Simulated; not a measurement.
Is this BaO structure stable?

The cell was found from a structure generator's guess, not taken from experiment.

Method: DFT PBE, scalar-relativistic, plane waves, PAW. Settings of the last relaxation (12-atom cell): 420 eV, 12×12×2 k points, Gaussian smearing of 0.02 eV, no spin polarisation.

Space group P6_3/mmc (No. 194). a = 3.895 Å, b = 3.895 Å, c = 19.570 Å, α = 90.00°, β = 90.00°, γ = 120.00°
```csv
atom,site,symmetry,x,y,z
Ba,4f,3m.,0.6667,0.3333,0.9170
Ba,2b,-6m2,0.0000,0.0000,0.2500
O,4f,3m.,0.6667,0.3333,0.3345
O,2a,-3m.,0.0000,0.0000,0.0000
```

Energies over the elements count from the elements' standard structures at the same level (O₂ as a molecule), with no fitted energy shifts.

Task: These tests were run: energy against the elements; phonons on a 2×2×1 q mesh; elastic tensor. What do they show?

Result:

```
                       test                         result
energy against the elements                 −2.509 eV/atom
  phonons on a 2×2×1 q mesh  no imaginary mode on the mesh
             elastic tensor        least eigenvalue 22 GPa
```

It fails none of these tests. Other phases of the system weren't compared here, so this isn't yet thermodynamic stability.

The run for the phonons used a 12×12×2 k mesh. The run for the elastic tensor used a 12×12×2 k mesh.

Wall-clock times, where recorded: PBE single point (12 atoms), 1.8 s; PBE cell relaxation (12 atoms), 22 s; PBE elastic-constant run (12 atoms), 14 min; PBE phonon run, 24 min. They ran on 4 threads of Arm Neoverse V1. This isn't a like-for-like benchmark. The hosts were shared, so the times are rough. The program was a development build.
